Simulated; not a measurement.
# LuSe (rocksalt): zero-pressure volume and bulk modulus with r²SCAN + D4

What volume and stiffness does r²SCAN + D4 give for LuSe (rocksalt)?

Method: DFT r²SCAN + D4, scalar-relativistic, plane waves, PAW.

1 further run of the same task is left out (for a known fault of the program).

### Step 1. The starting structure

Symmetry: Fm-3m, No. 225, cubic system. The conventional cell has a = 5.576 Å, b = 5.576 Å, c = 5.576 Å, α = 90.00°, β = 90.00°, γ = 90.00°. Lu (site symmetry m-3m) is surrounded by 6 Se at 2.79 Å. Se (site symmetry m-3m) is surrounded by 6 Lu at 2.79 Å.

Structure file:

```
Lu Se
1.0
     0.00000    2.78800    2.78800
     2.78800    0.00000    2.78800
     2.78800    2.78800    0.00000
Lu Se
1 1
Cartesian
  2.7880 2.7880 2.7880
  0.0000 0.0000 0.0000
```

An earlier run on this cell at PBE gave 3.12 GPa at 21.671 Å³/atom (8×8×8 mesh), no gap. The cell is compressed at this level.

### Step 2. At the given cell

Contents of input.yaml:

```yaml
crystal:
  lattice:
    - [0.0, 2.7880013778, 2.7880013778]
    - [2.7880013778, 0.0, 2.7880013778]
    - [2.7880013778, 2.7880013778, 0.0]
  atoms:
    - { symbol: Lu, position: [0.5, 0.5, 0.5] }
    - { symbol: Se, position: [0.0, 0.0, 0.0] }
basis:
  ecutwfc: 500
  ecutrho_ratio: 4
kpoints:
  mp_grid: { grid: [8, 8, 8] }
hamiltonian:
  xc: r2scan
  dispersion: d4
scf:
  occupations: { method: gaussian, width: 0.05 }
output:
  forces: true
  stress: true
  eigenvalues: true
```

Command:

```sh
$ dft run input.yaml --threads 4 --pin off --max-ram 6144MiB --backend cpu --events-out ev --progress --plain --runs-dir out
```

Standard output, cut to the lines that bear on the results:

```text
Warning: RAYON_NUM_THREADS=4 ignored (pool sized by the plan → 4); use --threads N
[...]
Pseudopotentials: kind: paw
Pseudopotential: Lu, paw, valence charge 25, recommended cutoff 500 eV (meta_gga), Lu.paw
Pseudopotential: Se, paw, valence charge 16, recommended cutoff 500 eV (meta_gga), Se.paw
Functional definition: r2SCAN
[...]
Crystal: 2 atoms, lattice volume = 43.342 Å³
Basis set: ecut = 500 eV, 1067 PW (Γ), exchange–correlation on 120×120×120 points (64 copies of the dense FFT grid, shifted against one another)
Bands: 25, of which v1, the nominal top of the filled ones, is band 21 counted from 1 (20 counted from 0)
Symmetry: 48 space group operations
Space group: Fm-3m (ITA 225), of the structure as read, at distance tolerance 3.5e-5 Å
k-points: 29 of 512
[...]
SCF iter   1: F=—  HF=-20225.569741 eV  |F-HF|=—  |Δ(HF+E_count)|=         —  Δρ=8.29e-3  dr2=2.34e-2  dr2_τ=2.00e-2  ethr=1.77e-3  ⟨swp⟩=5.1  Hψ=3371  notcnv=0
[...]
SCF iter   6: F=-20225.590615 eV  HF=-20225.590615 eV  |F-HF|=2.27e-8  |Δ(HF+E_count)|=   1.84e-6  Δρ=1.80e-5  dr2=6.48e-8  dr2_τ=4.82e-9  ethr=2.44e-10  ⟨swp⟩=8.6  Hψ=5178  notcnv=0
[...]
SCF converged after 6 iterations
Free energy (F): -20225.590615 eV
[...]
E sigma→0 (E₀):  -20225.589472 eV
Entropy (-TS):   -0.002286 eV (-1.143 meV/atom)
Fermi energy:    16.392665 eV
[...]
--- Forces (eV/Å), atoms counted from 1 ---
  atom   1  Lu     0.00000000     0.00000000     0.00000000
  atom   2  Se    -0.00000000     0.00000000    -0.00000000
[...]
--- Stress (GPa, compression-positive) ---
        0.856382       0.000000      -0.000000
        0.000000       0.856382       0.000000
       -0.000000       0.000000       0.856382
  P = ⅓ Tr σ = 0.8564 GPa (8.564 kbar)
--- Band table (eV; the first three rows and the last of 29) ---
  k-point 0: bands = ["-42.8692", "-34.0434", "-34.0434", "-34.0304", "-34.0304", "-34.0304", "-12.9102", "-12.9102", "-12.9102", "-0.3553", "9.8090", "9.8090", "9.8090", "9.9627", "10.0041", "10.0041", "10.0041", "12.9952", "12.9952", "12.9952", "16.1836", "16.1836", "16.1836", [...]
[...]
```

Wall time 2 s (4 threads of Arm Neoverse V1, shared host); peak memory 0.47 GiB.

Read off: volume 21.671 Å³/atom, pressure 0.86 GPa, metallic.

### Step 3. Stepping to 21.795 Å³/atom

Edit input.yaml of step 2 so:

```diff
@@ -2,5 +2,5 @@
   lattice:
-    - [0.0, 2.7880013778, 2.7880013778]
-    - [2.7880013778, 0.0, 2.7880013778]
-    - [2.7880013778, 2.7880013778, 0.0]
+    - [0.0, 2.7932970756, 2.7932970756]
+    - [2.7932970756, 0.0, 2.7932970756]
+    - [2.7932970756, 2.7932970756, 0.0]
   atoms:
```

Command:

```sh
$ dft run input.yaml --threads 4 --pin off --max-ram 6144MiB --backend cpu --events-out ev --progress --plain --runs-dir out
```

Standard output, cut to the lines that bear on the results:

```text
Warning: RAYON_NUM_THREADS=4 ignored (pool sized by the plan → 4); use --threads N
[...]
Pseudopotentials: kind: paw
Pseudopotential: Lu, paw, valence charge 25, recommended cutoff 500 eV (meta_gga), Lu.paw
Pseudopotential: Se, paw, valence charge 16, recommended cutoff 500 eV (meta_gga), Se.paw
Functional definition: r2SCAN
[...]
Crystal: 2 atoms, lattice volume = 43.589 Å³
Basis set: ecut = 500 eV, 1067 PW (Γ), exchange–correlation on 120×120×120 points (64 copies of the dense FFT grid, shifted against one another)
Bands: 25, of which v1, the nominal top of the filled ones, is band 21 counted from 1 (20 counted from 0)
Symmetry: 48 space group operations
Space group: Fm-3m (ITA 225), of the structure as read, at distance tolerance 3.5e-5 Å
k-points: 29 of 512
[...]
SCF iter   1: F=—  HF=-20225.571674 eV  |F-HF|=—  |Δ(HF+E_count)|=         —  Δρ=8.25e-3  dr2=2.34e-2  dr2_τ=1.95e-2  ethr=1.77e-3  ⟨swp⟩=5.1  Hψ=3392  notcnv=0
[...]
SCF iter   6: F=-20225.591503 eV  HF=-20225.591502 eV  |F-HF|=1.93e-8  |Δ(HF+E_count)|=   1.63e-6  Δρ=1.78e-5  dr2=7.08e-8  dr2_τ=4.26e-9  ethr=2.44e-10  ⟨swp⟩=8.7  Hψ=5217  notcnv=0
[...]
SCF converged after 6 iterations
Free energy (F): -20225.591503 eV
[...]
E sigma→0 (E₀):  -20225.590358 eV
Entropy (-TS):   -0.002289 eV (-1.144 meV/atom)
Fermi energy:    16.296516 eV
[...]
--- Forces (eV/Å), atoms counted from 1 ---
  atom   1  Lu     0.00000000    -0.00000000    -0.00000000
  atom   2  Se    -0.00000000     0.00000000    -0.00000000
[...]
--- Stress (GPa, compression-positive) ---
        0.304537       0.000000      -0.000000
        0.000000       0.304537       0.000000
       -0.000000      -0.000000       0.304537
  P = ⅓ Tr σ = 0.3045 GPa (3.045 kbar)
--- Band table (eV; the first three rows and the last of 29) ---
[... band rows left out ...]
[...]
```

It took 1.9 s on 4 threads of Arm Neoverse V1, shared host; peak memory 0.47 GiB.

In short: volume 21.795 Å³/atom, pressure 0.30 GPa, metallic.

### Step 4. Stepping to 21.865 Å³/atom

Edit input.yaml of step 3 so:

```diff
@@ -2,5 +2,5 @@
   lattice:
-    - [0.0, 2.7932970756, 2.7932970756]
-    - [2.7932970756, 0.0, 2.7932970756]
-    - [2.7932970756, 2.7932970756, 0.0]
+    - [0.0, 2.7962831038, 2.7962831038]
+    - [2.7962831038, 0.0, 2.7962831038]
+    - [2.7962831038, 2.7962831038, 0.0]
   atoms:
```

Command:

```sh
$ dft run input.yaml --threads 4 --pin off --max-ram 6144MiB --backend cpu --events-out ev --progress --plain --runs-dir out
```

Standard output, cut to the lines that bear on the results:

```text
Warning: RAYON_NUM_THREADS=4 ignored (pool sized by the plan → 4); use --threads N
[...]
Pseudopotentials: kind: paw
Pseudopotential: Lu, paw, valence charge 25, recommended cutoff 500 eV (meta_gga), Lu.paw
Pseudopotential: Se, paw, valence charge 16, recommended cutoff 500 eV (meta_gga), Se.paw
Functional definition: r2SCAN
[...]
Crystal: 2 atoms, lattice volume = 43.729 Å³
Basis set: ecut = 500 eV, 1067 PW (Γ), exchange–correlation on 120×120×120 points (64 copies of the dense FFT grid, shifted against one another)
Bands: 25, of which v1, the nominal top of the filled ones, is band 21 counted from 1 (20 counted from 0)
Symmetry: 48 space group operations
Space group: Fm-3m (ITA 225), of the structure as read, at distance tolerance 3.5e-5 Å
k-points: 29 of 512
[...]
SCF iter   1: F=—  HF=-20225.572338 eV  |F-HF|=—  |Δ(HF+E_count)|=         —  Δρ=8.23e-3  dr2=2.33e-2  dr2_τ=1.93e-2  ethr=1.77e-3  ⟨swp⟩=5.1  Hψ=3392  notcnv=0
[...]
SCF iter   6: F=-20225.591633 eV  HF=-20225.591633 eV  |F-HF|=2.25e-8  |Δ(HF+E_count)|=   1.59e-6  Δρ=1.77e-5  dr2=6.79e-8  dr2_τ=4.17e-9  ethr=2.44e-10  ⟨swp⟩=8.7  Hψ=5220  notcnv=0
[...]
SCF converged after 6 iterations
Free energy (F): -20225.591633 eV
[...]
E sigma→0 (E₀):  -20225.590488 eV
Entropy (-TS):   -0.002290 eV (-1.145 meV/atom)
Fermi energy:    16.242577 eV
[...]
--- Forces (eV/Å), atoms counted from 1 ---
  atom   1  Lu     0.00000000    -0.00000000     0.00000000
  atom   2  Se    -0.00000000    -0.00000000     0.00000000
[...]
--- Stress (GPa, compression-positive) ---
       -0.000300       0.000000      -0.000000
        0.000000      -0.000300      -0.000000
       -0.000000      -0.000000      -0.000300
  P = ⅓ Tr σ = -0.0003 GPa (-0.003 kbar)
--- Band table (eV; the first three rows and the last of 29) ---
[... band rows left out ...]
[...]
```

It took 2 s on 4 threads of Arm Neoverse V1, shared host; peak memory 0.48 GiB.

Read off: volume 21.865 Å³/atom, pressure 0.00 GPa, metallic.

### Step 5. Volume × 0.98 of the new zero

Edit input.yaml of step 4 so:

```diff
@@ -2,5 +2,5 @@
   lattice:
-    - [0.0, 2.7962831038, 2.7962831038]
-    - [2.7962831038, 0.0, 2.7962831038]
-    - [2.7962831038, 2.7962831038, 0.0]
+    - [0.0, 2.7775155376, 2.7775155376]
+    - [2.7775155376, 0.0, 2.7775155376]
+    - [2.7775155376, 2.7775155376, 0.0]
   atoms:
```

Command:

```sh
$ dft run input.yaml --threads 4 --pin off --max-ram 6144MiB --backend cpu --events-out ev --progress --plain --runs-dir out
```

Standard output, cut to the lines that bear on the results:

```text
Warning: RAYON_NUM_THREADS=4 ignored (pool sized by the plan → 4); use --threads N
[...]
Pseudopotentials: kind: paw
Pseudopotential: Lu, paw, valence charge 25, recommended cutoff 500 eV (meta_gga), Lu.paw
Pseudopotential: Se, paw, valence charge 16, recommended cutoff 500 eV (meta_gga), Se.paw
Functional definition: r2SCAN
[...]
Crystal: 2 atoms, lattice volume = 42.855 Å³
Basis set: ecut = 500 eV, 1067 PW (Γ), exchange–correlation on 120×120×120 points (64 copies of the dense FFT grid, shifted against one another)
Bands: 25, of which v1, the nominal top of the filled ones, is band 21 counted from 1 (20 counted from 0)
Symmetry: 48 space group operations
Space group: Fm-3m (ITA 225), of the structure as read, at distance tolerance 3.5e-5 Å
k-points: 29 of 512
[...]
SCF iter   1: F=—  HF=-20225.563270 eV  |F-HF|=—  |Δ(HF+E_count)|=         —  Δρ=8.37e-3  dr2=2.34e-2  dr2_τ=2.10e-2  ethr=1.77e-3  ⟨swp⟩=5.2  Hψ=3363  notcnv=0
[...]
SCF iter   6: F=-20225.586295 eV  HF=-20225.586295 eV  |F-HF|=1.71e-8  |Δ(HF+E_count)|=   2.15e-6  Δρ=1.79e-5  dr2=6.48e-8  dr2_τ=5.38e-9  ethr=2.44e-10  ⟨swp⟩=8.6  Hψ=5199  notcnv=0
[...]
SCF converged after 6 iterations
Free energy (F): -20225.586295 eV
[...]
E sigma→0 (E₀):  -20225.585153 eV
Entropy (-TS):   -0.002284 eV (-1.142 meV/atom)
Fermi energy:    16.584879 eV
[...]
--- Forces (eV/Å), atoms counted from 1 ---
  atom   1  Lu     0.00000000    -0.00000000    -0.00000000
  atom   2  Se    -0.00000000     0.00000000    -0.00000000
[...]
--- Stress (GPa, compression-positive) ---
        1.992312       0.000000      -0.000000
        0.000000       1.992312      -0.000000
        0.000000      -0.000000       1.992312
  P = ⅓ Tr σ = 1.9923 GPa (19.923 kbar)
--- Band table (eV; the first three rows and the last of 29) ---
[... band rows left out ...]
[...]
```

Wall time 1.9 s (4 threads of Arm Neoverse V1, shared host); peak memory 0.47 GiB.

Result: volume 21.427 Å³/atom, pressure 1.99 GPa, metallic.

### Step 6. Volume × 1.02 of the new zero

Edit input.yaml of step 5 so:

```diff
@@ -2,5 +2,5 @@
   lattice:
-    - [0.0, 2.7775155376, 2.7775155376]
-    - [2.7775155376, 0.0, 2.7775155376]
-    - [2.7775155376, 2.7775155376, 0.0]
+    - [0.0, 2.8148020746, 2.8148020746]
+    - [2.8148020746, 0.0, 2.8148020746]
+    - [2.8148020746, 2.8148020746, 0.0]
   atoms:
```

Command:

```sh
$ dft run input.yaml --threads 4 --pin off --max-ram 6144MiB --backend cpu --events-out ev --progress --plain --runs-dir out
```

Standard output, cut to the lines that bear on the results:

```text
Warning: RAYON_NUM_THREADS=4 ignored (pool sized by the plan → 4); use --threads N
[...]
Pseudopotentials: kind: paw
Pseudopotential: Lu, paw, valence charge 25, recommended cutoff 500 eV (meta_gga), Lu.paw
Pseudopotential: Se, paw, valence charge 16, recommended cutoff 500 eV (meta_gga), Se.paw
Functional definition: r2SCAN
[...]
Crystal: 2 atoms, lattice volume = 44.604 Å³
Basis set: ecut = 500 eV, 1139 PW (Γ), exchange–correlation on 120×120×120 points (64 copies of the dense FFT grid, shifted against one another)
Bands: 25, of which v1, the nominal top of the filled ones, is band 21 counted from 1 (20 counted from 0)
Symmetry: 48 space group operations
Space group: Fm-3m (ITA 225), of the structure as read, at distance tolerance 3.5e-5 Å
k-points: 29 of 512
[...]
SCF iter   1: F=—  HF=-20225.570169 eV  |F-HF|=—  |Δ(HF+E_count)|=         —  Δρ=8.10e-3  dr2=2.33e-2  dr2_τ=1.78e-2  ethr=1.77e-3  ⟨swp⟩=5.0  Hψ=3406  notcnv=0
[...]
SCF iter   6: F=-20225.586657 eV  HF=-20225.586657 eV  |F-HF|=3.05e-8  |Δ(HF+E_count)|=   1.04e-6  Δρ=1.56e-5  dr2=6.47e-8  dr2_τ=2.59e-9  ethr=2.44e-10  ⟨swp⟩=11.0  Hψ=4961  notcnv=0
[...]
SCF converged after 6 iterations
Free energy (F): -20225.586657 eV
[...]
E sigma→0 (E₀):  -20225.585507 eV
Entropy (-TS):   -0.002301 eV (-1.151 meV/atom)
Fermi energy:    15.912413 eV
[...]
--- Forces (eV/Å), atoms counted from 1 ---
  atom   1  Lu     0.00000000     0.00000000     0.00000000
  atom   2  Se    -0.00000000     0.00000000     0.00000000
[...]
--- Stress (GPa, compression-positive) ---
       -1.792595       0.000000      -0.000000
        0.000000      -1.792595       0.000000
        0.000000      -0.000000      -1.792595
  P = ⅓ Tr σ = -1.7926 GPa (-17.926 kbar)
--- Band table (eV; the first three rows and the last of 29) ---
[... band rows left out ...]
[...]
```

It took 2 s on 4 threads of Arm Neoverse V1, shared host; peak memory 0.47 GiB.

Read off: volume 22.302 Å³/atom, pressure -1.79 GPa, a metal on this mesh.

### Step 7. Volume × 0.96 of the new zero

Edit input.yaml of step 6 so:

```diff
@@ -2,5 +2,5 @@
   lattice:
-    - [0.0, 2.8148020746, 2.8148020746]
-    - [2.8148020746, 0.0, 2.8148020746]
-    - [2.8148020746, 2.8148020746, 0.0]
+    - [0.0, 2.7584908615, 2.7584908615]
+    - [2.7584908615, 0.0, 2.7584908615]
+    - [2.7584908615, 2.7584908615, 0.0]
   atoms:
```

Command:

```sh
$ dft run input.yaml --threads 4 --pin off --max-ram 6144MiB --backend cpu --events-out ev --progress --plain --runs-dir out
```

Standard output, cut to the lines that bear on the results:

```text
Warning: RAYON_NUM_THREADS=4 ignored (pool sized by the plan → 4); use --threads N
[...]
Pseudopotentials: kind: paw
Pseudopotential: Lu, paw, valence charge 25, recommended cutoff 500 eV (meta_gga), Lu.paw
Pseudopotential: Se, paw, valence charge 16, recommended cutoff 500 eV (meta_gga), Se.paw
Functional definition: r2SCAN
[...]
Crystal: 2 atoms, lattice volume = 41.980 Å³
Basis set: ecut = 500 eV, 1067 PW (Γ), exchange–correlation on 120×120×120 points (64 copies of the dense FFT grid, shifted against one another)
Bands: 25, of which v1, the nominal top of the filled ones, is band 21 counted from 1 (20 counted from 0)
Symmetry: 48 space group operations
Space group: Fm-3m (ITA 225), of the structure as read, at distance tolerance 3.5e-5 Å
k-points: 29 of 512
[...]
SCF iter   1: F=—  HF=-20225.543029 eV  |F-HF|=—  |Δ(HF+E_count)|=         —  Δρ=8.53e-3  dr2=2.36e-2  dr2_τ=2.29e-2  ethr=1.77e-3  ⟨swp⟩=5.1  Hψ=3354  notcnv=0
[...]
SCF iter   6: F=-20225.569480 eV  HF=-20225.569480 eV  |F-HF|=6.23e-9  |Δ(HF+E_count)|=   2.72e-6  Δρ=1.88e-5  dr2=7.32e-8  dr2_τ=6.38e-9  ethr=2.44e-10  ⟨swp⟩=8.7  Hψ=5202  notcnv=0
[...]
SCF converged after 6 iterations
Free energy (F): -20225.569480 eV
[...]
E sigma→0 (E₀):  -20225.568336 eV
Entropy (-TS):   -0.002288 eV (-1.144 meV/atom)
Fermi energy:    16.940074 eV
[...]
--- Forces (eV/Å), atoms counted from 1 ---
  atom   1  Lu     0.00000000     0.00000000    -0.00000000
  atom   2  Se    -0.00000000    -0.00000000    -0.00000000
[...]
--- Stress (GPa, compression-positive) ---
        4.207287      -0.000000       0.000000
        0.000000       4.207287       0.000000
       -0.000000       0.000000       4.207287
  P = ⅓ Tr σ = 4.2073 GPa (42.073 kbar)
--- Band table (eV; the first three rows and the last of 29) ---
[... band rows left out ...]
[...]
```

It took 2.1 s on 4 threads of Arm Neoverse V1, shared host; peak memory 0.47 GiB.

This gives: volume 20.990 Å³/atom, pressure 4.21 GPa, no gap.

### Step 8. Volume × 1.04 of the new zero

Edit input.yaml of step 7 so:

```diff
@@ -2,5 +2,5 @@
   lattice:
-    - [0.0, 2.7584908615, 2.7584908615]
-    - [2.7584908615, 0.0, 2.7584908615]
-    - [2.7584908615, 2.7584908615, 0.0]
+    - [0.0, 2.8330805224, 2.8330805224]
+    - [2.8330805224, 0.0, 2.8330805224]
+    - [2.8330805224, 2.8330805224, 0.0]
   atoms:
```

Command:

```sh
$ dft run input.yaml --threads 4 --pin off --max-ram 6144MiB --backend cpu --events-out ev --progress --plain --runs-dir out
```

Standard output, cut to the lines that bear on the results:

```text
Warning: RAYON_NUM_THREADS=4 ignored (pool sized by the plan → 4); use --threads N
[...]
Pseudopotentials: kind: paw
Pseudopotential: Lu, paw, valence charge 25, recommended cutoff 500 eV (meta_gga), Lu.paw
Pseudopotential: Se, paw, valence charge 16, recommended cutoff 500 eV (meta_gga), Se.paw
Functional definition: r2SCAN
[...]
Crystal: 2 atoms, lattice volume = 45.479 Å³
Basis set: ecut = 500 eV, 1139 PW (Γ), exchange–correlation on 120×120×120 points (64 copies of the dense FFT grid, shifted against one another)
Bands: 25, of which v1, the nominal top of the filled ones, is band 21 counted from 1 (20 counted from 0)
Symmetry: 48 space group operations
Space group: Fm-3m (ITA 225), of the structure as read, at distance tolerance 3.6e-5 Å
k-points: 29 of 512
[...]
SCF iter   1: F=—  HF=-20225.559181 eV  |F-HF|=—  |Δ(HF+E_count)|=         —  Δρ=7.98e-3  dr2=2.32e-2  dr2_τ=1.64e-2  ethr=1.77e-3  ⟨swp⟩=5.1  Hψ=3431  notcnv=0
[...]
SCF iter   6: F=-20225.572400 eV  HF=-20225.572400 eV  |F-HF|=4.92e-8  |Δ(HF+E_count)|=   7.54e-7  Δρ=1.38e-5  dr2=4.63e-8  dr2_τ=2.59e-9  ethr=2.44e-10  ⟨swp⟩=10.9  Hψ=4915  notcnv=0
[...]
SCF converged after 6 iterations
Free energy (F): -20225.572400 eV
[...]
E sigma→0 (E₀):  -20225.571242 eV
Entropy (-TS):   -0.002316 eV (-1.158 meV/atom)
Fermi energy:    15.593711 eV
[...]
--- Forces (eV/Å), atoms counted from 1 ---
  atom   1  Lu     0.00000000     0.00000000     0.00000000
  atom   2  Se    -0.00000000     0.00000000    -0.00000000
[...]
--- Stress (GPa, compression-positive) ---
       -3.403859       0.000000       0.000000
        0.000000      -3.403859       0.000000
        0.000000       0.000000      -3.403859
  P = ⅓ Tr σ = -3.4039 GPa (-34.039 kbar)
--- Band table (eV; the first three rows and the last of 29) ---
[... band rows left out ...]
[...]
```

Run time: 2.1 s. Hardware: 4 threads of Arm Neoverse V1, shared host; peak memory 0.47 GiB.

In short: volume 22.739 Å³/atom, pressure -3.40 GPa, no gap.

### Step 9. Energy and pressure against volume

Energies have the smearing extrapolated to zero and count from the lowest point.

```csv
volume (Å³/atom),energy (meV/atom),pressure (GPa)
20.990,11.08,4.21
21.427,2.67,1.99
21.865,0.00,0.00
22.302,2.49,-1.79
22.739,9.62,-3.40
```

volume (Å³/atom), energy (meV/atom) and a bar:
```
    20.99       11.1 ##############################
    21.43        2.7 #######
    21.86        0.0 
    22.30        2.5 #######
    22.74        9.6 ##########################
```

### Step 10. Summary of results

| quantity | value |
| --- | --- |
| V0 | 21.864 Å³/atom |
| B0 | 94 GPa |
| gap on the mesh | none (metal) |
| dispersion energy | -117 meV/atom |
| time in all | 14 s |

What this shows: r²SCAN + D4 puts the minimum at 21.86 Å³/atom, +0.9 % from the cell given, which stood at 3.1 GPa under PBE, with a bulk modulus of 94 GPa. Spin polarisation wasn't allowed in this run. Spin–orbit coupling is left out, though the cell holds Lu; it splits the 4f levels.
